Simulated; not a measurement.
# MnBr2 (C2/m): notebook

Runs on MnBr2. Level: PBEsol+U. Tasks: single point.

Everything below comes from runs of the program. Logs are shortened: lines on timing, memory, paths and dates and some standing lists are left out, and cuts for length are marked.

## (1) The cell of the first run

Symmetry: C2/m, No. 12, monoclinic system. The conventional cell has a = 7.026 Å, b = 4.307 Å, c = 4.954 Å, α = 90.00°, β = 90.04°, γ = 90.00°. Around Mn (site symmetry 2/m) lie 6 Br at 2.62 to 2.90 Å. Around Br (site symmetry m) lie 3 Mn at 2.62 to 2.90 Å.

The cell comes from a database or a generator and needn't be the stable form of this composition.

## (2) Single point, PBEsol+U, collinear spin, antiferromagnetic start (another cell of the same crystal, with 6 atoms)

input.yaml

```yaml
crystal:
  lattice:
    - [3.51315965, -2.15363675, 0.0]
    - [3.51315965, 2.15363675, 0.0]
    - [-0.0069175, 0.0, 9.90858364]
  atoms:
    - { symbol: Mn, position: [0.0, 0.0, 0.0], spin: 4.0 }
    - { symbol: Mn, position: [0.0, 0.0, 0.5], spin: -4.0 }
    - { symbol: Br, position: [0.6879, 0.6879, 0.14445] }
    - { symbol: Br, position: [0.6879, 0.6879, 0.64445] }
    - { symbol: Br, position: [0.3121, 0.3121, 0.35555] }
    - { symbol: Br, position: [0.3121, 0.3121, 0.85555] }
hamiltonian:
  xc: pbesol
  pseudopotentials: { kind: paw }
  hubbard: { sites: [{ species: Mn, l: d, u_eff: 4.0 }] }
magnetization:
  spin_polarized: true
kpoints:
  mp_grid: { grid: [5, 5, 2] }
scf:
  occupations: { method: gaussian, width: 0.05 }
output:
  forces: true
  stress: true
  eigenvalues: true
```

Potentials or basis: built-in PAW.

Run with:

```console
$ dft run input.yaml --threads 2 --pin off --max-ram 5632MiB --backend cpu --events-out ev --progress --plain --runs-dir out
```

Output:

```text
Warning: RAYON_NUM_THREADS=2 ignored (pool sized by the plan → 2); use --threads N
Mn: projections on atomic orbitals take those of the free atom [Ne] 3s2 3p6 3d5 4s2, of charge +0.00 (hamiltonian.pseudopotentials.projection_atoms); the dataset's partial waves leave at most 9.0e-7 of an orbital's norm unspanned inside its sphere
Br: projections on atomic orbitals take those of the free atom [Ar 3d10] 4s2 4p5, of charge +0.00 (hamiltonian.pseudopotentials.projection_atoms); the dataset's partial waves leave at most 2.8e-6 of an orbital's norm unspanned inside its sphere
Engine: dft, x86_64-unknown-linux-gnu
Pseudopotentials: kind: paw
Pseudopotential: Mn, paw, valence charge 15, recommended cutoff 420 eV (normal), Mn.paw
Pseudopotential: Br, paw, valence charge 7, recommended cutoff 420 eV (normal), Br.paw
Functional definition: PBEsol
  exchange = pbesol_x
  correlation = pbesol_c
Crystal: 6 atoms, lattice volume = 149.938 Å³
Basis set: ecut = 420 eV, 2913 PW (Γ), exchange–correlation on 60×60×144 points (8 copies of the dense FFT grid, shifted against one another)
Bands: 40, of which v1, the nominal top of the filled ones, is band 29 counted from 1 (28 counted from 0)
Symmetry: 4 space group operations
Space group: C2/m (ITA 12), of the structure as read, at distance tolerance 5.3e-5 Å
Magnetic group: BNS 12.63 (UNI 70), of the structure as read, at distance tolerance 5.3e-5 Å
k-points: 18 of 50
Non-local potential: Mn, projectors of the file, l = 0: 3, l = 1: 2, l = 2: 3, l = 3: 1
Non-local potential: Br, projectors of the file, l = 0: 2, l = 1: 2, l = 2: 2
PAW form: soft (Blöchl's): semilocal exchange-correlation on the pseudo side does not see the compensation charge
PAW frozen core: Mn, regenerated for the run's functional, and the local potential with it (the file was generated under x = pbe(κ = 0.804, μ = 0.2195149727645171), c = pbe(β = 0.06672455060314922))
PAW frozen core: Br, regenerated for the run's functional, and the local potential with it (the file was generated under x = pbe(κ = 0.804, μ = 0.2195149727645171), c = pbe(β = 0.06672455060314922))
PAW one-centre angular grid: Mn, 590 points (default); XC on 64 Gauss nodes
PAW one-centre angular grid: Br, 110 points (default); XC on 64 Gauss nodes
Initial density: superposition of atomic densities (chi_scale 0.1, normalization cell, long waves kept (reshape's long-wave potential 0.03 eV rms))
Starting moments: Σ|m| = 8 μB on 2 of 6 sites
Starting magnetic order: antiferromagnet; a translation exchanges its spin sublattices: spin-degenerate at every k-point
Initial wavefunctions: pseudopotential atomic-orbital guess
Functional: x = pbesol(κ = 0.804, μ = 0.12345679012345678), c = pbesol(β = 0.046)
SCF iter   1: F=—  HF=-18700.409228 eV  |F-HF|=—  |Δ(HF+E_count)|=         —  Δρ=2.45e-1 (↑2.45e-1 ↓2.45e-1)  dr2=3.65e2  dr2_m=2.13e1  M=0.000 μB ∫|m|=1.930 μB  β_m=0.30  ethr=3.10e-3  ⟨swp⟩=7.4  Hψ=3208  notcnv=0  defer=2
preconditioner: auto → Kerker (q_TF=auto, 2.329 Å⁻¹)  [metal: Δε(μ)=0.014 eV  Ē_g=8.967 eV  σ=0.050 eV  W_gap=0.16  n_scr=36 (ndim 8)  ℏωp=19.7 eV  f_vac=0.000  D(μ)=6.16/eV (n_scr^D=50)]
spin=Collinear: Kerker preconditioning applied to the charge; magnetization (m = ρ↑ − ρ↓) channel mixes plain (no charge-response kernel on spin).
SCF iter   2: F=—  HF=-18687.377564 eV  |F-HF|=—  |Δ(HF+E_count)|=    1.30e1  Δρ=8.74e-2 (↑8.74e-2 ↓8.74e-2)  dr2=1.96e1  dr2_m=3.46e0  M=0.000 μB ∫|m|=9.871 μB  β_m=1.00  ethr=3.10e-3  ⟨swp⟩=5.2  Hψ=2067  notcnv=0  defer=53
preconditioner: auto → Resta (q_TF=auto, 2.329 Å⁻¹)  ε∞=5.0  [insulator: Δε(μ)=1.357 eV  Ē_g=9.814 eV  σ=0.050 eV  W_gap=1.00  n_scr=36 (ndim 8)  ℏωp=19.7 eV  f_vac=0.000  D(μ)=0.00/eV (n_scr^D=0)  ε∞_Penn≈5.0]
spin=Collinear: Resta preconditioning applied to the charge; magnetization (m = ρ↑ − ρ↓) channel mixes plain (no charge-response kernel on spin).
SCF iter   3: F=—  HF=-18684.044021 eV  |F-HF|=—  |Δ(HF+E_count)|=    3.33e0  Δρ=3.95e-2 (↑3.95e-2 ↓3.95e-2)  dr2=6.01e0  dr2_m=2.25e-1  M=0.000 μB ∫|m|=9.968 μB  β_m=1.00  ethr=3.10e-3  ⟨swp⟩=4.1  Hψ=1711  notcnv=0  defer=62
SCF iter   4: F=—  HF=-18683.448344 eV  |F-HF|=—  |Δ(HF+E_count)|=   5.96e-1  Δρ=1.36e-2 (↑1.36e-2 ↓1.36e-2)  dr2=4.07e-1  dr2_m=1.88e-1  M=0.000 μB ∫|m|=9.959 μB  β_m=0.30  ethr=3.10e-3  ⟨swp⟩=3.9  Hψ=1652  notcnv=0  defer=73
Mixer restart at iter 4: flushing history
spin-set hold released at iteration 4 (site moments contracting): the magnetisation degrees of freedom join the quasi-Newton model from the next iteration; the mixer history was flushed
SCF iter   5: F=—  HF=-18684.241454 eV  |F-HF|=—  |Δ(HF+E_count)|=   7.93e-1  Δρ=1.08e-2 (↑1.08e-2 ↓1.08e-2)  dr2=1.81e-1  dr2_m=1.34e-1  M=0.000 μB ∫|m|=9.960 μB  β_m=0.65  ethr=7.02e-4  ⟨swp⟩=2.1  Hψ=1022  notcnv=0  defer=73
SCF iter   6: F=—  HF=-18685.057913 eV  |F-HF|=—  |Δ(HF+E_count)|=   8.16e-1  Δρ=2.38e-3 (↑2.38e-3 ↓2.38e-3)  dr2=2.53e-2  dr2_m=7.72e-5  M=0.000 μB ∫|m|=9.968 μB  β_m=0.59  ethr=3.12e-4  ⟨swp⟩=3.9  Hψ=1569  notcnv=0  defer=67
SCF iter   7: F=—  HF=-18685.050039 eV  |F-HF|=—  |Δ(HF+E_count)|=   7.87e-3  Δρ=8.37e-4 (↑8.37e-4 ↓8.37e-4)  dr2=1.42e-3  dr2_m=6.19e-4  M=0.000 μB ∫|m|=9.966 μB  β_m=0.79  ethr=4.37e-5  ⟨swp⟩=2.4  Hψ=1418  notcnv=0  defer=66
SCF iter   8: F=—  HF=-18685.051135 eV  |F-HF|=—  |Δ(HF+E_count)|=   1.10e-3  Δρ=1.56e-4 (↑1.56e-4 ↓1.56e-4)  dr2=1.60e-4  dr2_m=3.17e-6  M=0.000 μB ∫|m|=9.965 μB  β_m=0.90  ethr=2.45e-6  ⟨swp⟩=2.0  Hψ=1058  notcnv=0  defer=66
SCF iter   9: F=—  HF=-18685.051235 eV  |F-HF|=—  |Δ(HF+E_count)|=   1.00e-4  Δρ=4.06e-5 (↑4.06e-5 ↓4.06e-5)  dr2=1.81e-5  dr2_m=7.24e-8  M=0.000 μB ∫|m|=9.965 μB  β_m=0.95  ethr=2.76e-7  ⟨swp⟩=2.6  Hψ=1065  notcnv=0  defer=66
SCF iter  10: F=—  HF=-18685.051250 eV  |F-HF|=—  |Δ(HF+E_count)|=   1.46e-5  Δρ=1.87e-5 (↑1.87e-5 ↓1.87e-5)  dr2=1.54e-6  dr2_m=7.15e-8  M=0.000 μB ∫|m|=9.965 μB  β_m=0.97  ethr=3.13e-8  ⟨swp⟩=2.0  Hψ=982  notcnv=0  defer=66
iter 11 met the thresholds in force, and the SCF goes on: an eigenvalue changes by 0.59 meV, over its tolerance of 0.50 meV (output.eigenvalues, Limitations)
SCF iter  11: F=-18685.051251 eV  HF=-18685.051251 eV  |F-HF|=1.01e-8  |Δ(HF+E_count)|=   7.03e-7  Δρ=2.98e-6 (↑2.98e-6 ↓2.98e-6)  dr2=4.17e-8  dr2_m=1.67e-9  M=0.000 μB ∫|m|=9.965 μB  β_m=0.99  ethr=1.72e-10  ⟨swp⟩=10.9  Hψ=4485  notcnv=0
SCF iter  12: F=-18685.051251 eV  HF=-18685.051251 eV  |F-HF|=1.79e-9  |Δ(HF+E_count)|=   2.21e-8  Δρ=5.52e-7 (↑5.52e-7 ↓5.52e-7)  dr2=2.51e-9  dr2_m=2.39e-11  M=0.000 μB ∫|m|=9.965 μB  ethr=7.20e-11  ⟨swp⟩=2.0  Hψ=2170  notcnv=0
SCF 1 converged in 12 iterations: F = -18685.051251 eV  dr2 = 2.51e-9
SCF converged after 12 iterations
an eigenvalue changed by more than its tolerance at an iteration that met the thresholds in force, so the SCF went on 1 time: the last check found none over its tolerance
Magnetization: 0.0000 μB (29.0000 up, 29.0000 down)
Absolute magnetization: 9.9646 μB (∫|ρ↑−ρ↓|, with the PAW one-centre terms)
Spin contamination: 5.0213 ħ² per cell (⟨S²⟩ above its minimum at these occupations)
Per-site moments (μB) at R_I (Å): [(4.536073276809367, 1.0805501470030054), (-4.536073276809367, 1.0805501470030054), (0.0287843594097606, 1.080550147003006), (-0.028784359409760887, 1.080550147003006), (-0.02878435940976123, 1.0805501470030054), (0.02878435940976111, 1.0805501470030054)]
Free energy (F): -18685.051251 eV
Harris-Foulkes:  -18685.051251 eV  (|F-HF|=1.79e-9)
Internal energy: -18685.051251 eV  (E = F + TS)
E sigma→0 (E₀):  -18685.051251 eV
Fermi energy:    6.636970 eV
--- Per-component energies (eV) ---
  E_band       = -788.342366
  E_kinetic    = 1125.440930
  E_local      = -6343.325035  (includes V_loc(G=0)·N_el)
  E_nonlocal   = 793.722562
  E_hartree    = 2506.591805
  E_xc         = -1262.898279
  E_vxc        = -693.728673  (∫ρ·V_xc dr)
  E_hubbard    = 0.865257  (on-site DFT+U / exact-exchange correction)
  E_vhub       = -19.120760  (the Hubbard potential's part of the band-sum identity)
  E_paw        = -11367.626773  (= ΣΔE_a)
  E_vpaw       = -664.513143  (= ΣTr[D̂ρ^β])
  E_aug_tail   = -0.000021  (compensation charges beyond the density's cutoff)
  E_ewald      = -4138.530080
  E_core_change = 0.708382  (= ΣΔE_core)
  E_smearing   = -0.000000  (= −TS)
  E_closure    = 0.000000  (closes the sum)
  Σ components = -18685.051251   (vs F -18685.051251, Δ=0.00e0)
--- Forces (eV/Å), atoms counted from 1 ---
  atom   1  Mn     0.00000000     0.00000000     0.00000000
  atom   2  Mn     0.00000000     0.00000000     0.00000000
  atom   3  Br    -0.47890758     0.00000000    -1.13463658
  atom   4  Br    -0.47890758     0.00000000    -1.13463658
  atom   5  Br     0.47890758     0.00000000     1.13463658
  atom   6  Br     0.47890758     0.00000000     1.13463658
  max |Σ_I F_I| component: 4.44e-16 eV/Å
--- Stress (GPa, compression-positive) ---
       -2.851572       0.000000      -0.644114
        0.000000      -1.252270       0.000000
       -0.644114       0.000000       4.331715
  P = ⅓ Tr σ = 0.0760 GPa (0.760 kbar)
--- Band table (eV; the first three rows and the last of 36) ---
  k-point 0 ↑: bands = ["-75.9723", "-71.0096", "-44.8752", "-44.8390", "-44.7737", "-39.9844", "-39.9484", "-39.9006", "-9.4404", "-9.0148", "-8.5146", "-7.9651", "0.1220", "0.2318", "0.2680", "0.7643", "0.7715", "1.8191", "2.7289", "3.1210", "3.1413", "3.3346", "3.4450", "3.6688", "3.9850", "4.6329", "4.7197", "4.7835", "5.3189", "7.8791", "8.8551", "8.9121", "9.0790", "9.4010", "9.4190", "9.7775", "10.4038", "10.8496", "11.6066", "12.4533"]
  k-point 1 ↑: bands = ["-75.9723", "-71.0096", "-44.8752", "-44.8390", "-44.7737", "-39.9844", "-39.9484", "-39.9006", "-9.3033", "-9.2598", "-8.1881", "-8.1856", "0.1322", "0.2325", "0.2945", "0.7643", "0.7723", "1.8572", "2.2374", "3.0314", "3.2960", "3.6243", "3.8101", "3.8276", "4.2649", "4.3605", "4.3965", "4.8611", "4.9081", "8.6472", "8.6781", "8.8567", "8.9622", "9.3077", "9.3724", "9.4981", "10.6299", "10.7288", "11.6193", "12.3394"]
  k-point 2 ↑: bands = ["-75.9723", "-71.0095", "-44.8752", "-44.8392", "-44.7738", "-39.9844", "-39.9487", "-39.9008", "-9.2698", "-8.9154", "-8.4774", "-8.0604", "0.1802", "0.2734", "0.4060", "0.6750", "0.7683", "1.7649", "1.9866", "2.3956", "2.7733", "3.0577", "3.5205", "3.6298", "3.8218", "4.4205", "4.5722", "4.9459", "5.1649", "8.6952", "9.0368", "9.0881", "9.1329", "9.3180", "9.3829", "10.1479", "10.7654", "11.0984", "11.6748", "12.7210"]
  k-point 17 ↓: bands = ["-75.9723", "-71.0095", "-44.8752", "-44.8394", "-44.7745", "-39.9844", "-39.9490", "-39.9019", "-8.7486", "-8.7374", "-8.3431", "-8.2848", "0.2248", "0.4003", "0.5607", "0.7729", "0.7897", "1.1974", "1.3641", "1.9405", "1.9766", "2.4239", "2.4263", "3.4013", "3.4120", "3.8258", "3.9737", "5.0789", "5.1762", "8.9089", "9.1254", "9.1376", "9.3651", "9.4037", "9.8321", "11.0033", "11.4344", "11.5599", "13.0368", "13.2858"]
Occupation matrices written to <dir>
```

Run time: 5.6 s. Hardware: 2 threads of Intel Xeon Platinum 8488C (Sapphire Rapids), shared host; peak memory 0.63 GiB.

Results:

```
Free energy            : -18685.0513 eV
Pressure               : 0.1 GPa
Largest force          : 1.232 eV/Å
Band gap on the k mesh : 2.48 eV
Net moment             : 0.00 μB per cell
Absolute moment        : 9.96 μB per cell
Site moments           : Mn +4.54, -4.54; Br +0.03, -0.03 μB
```

Forces on the atoms (eV/Å):
```
Mn   0.000  0.000  0.000
Mn   0.000  0.000  0.000
Br  -0.479  0.000 -1.135
Br  -0.479  0.000 -1.135
Br   0.479  0.000  1.135
Br   0.479  0.000  1.135
```

Eigenvalues of the final occupation matrices:
| site | spin | trace | eigenvalues |
| --- | --- | --- | --- |
| site 1 | 1 | 4.99 | 0.99 1.00 1.00 1.00 1.00 |
| site 1 | 2 | 0.22 | 0.01 0.02 0.02 0.07 0.11 |
| site 2 | 1 | 0.22 | 0.01 0.02 0.02 0.07 0.11 |
| site 2 | 2 | 4.99 | 0.99 1.00 1.00 1.00 1.00 |

Caveat: the magnetic or orbital state may not be the lowest; odd divisions of the mesh miss points on the zone boundary, where band edges often lie, so the gap on the mesh can be too wide; the PAW data sets come from PBE, with cores solved anew for the run's functional, which leaves a small shift of forces and pressure; forces of over 1 eV/Å show positions far from the minimum, so gaps and moduli don't describe the material at rest. The state reached can hang on the start; a lower one may exist.

(Continued in part 2 of 2.)
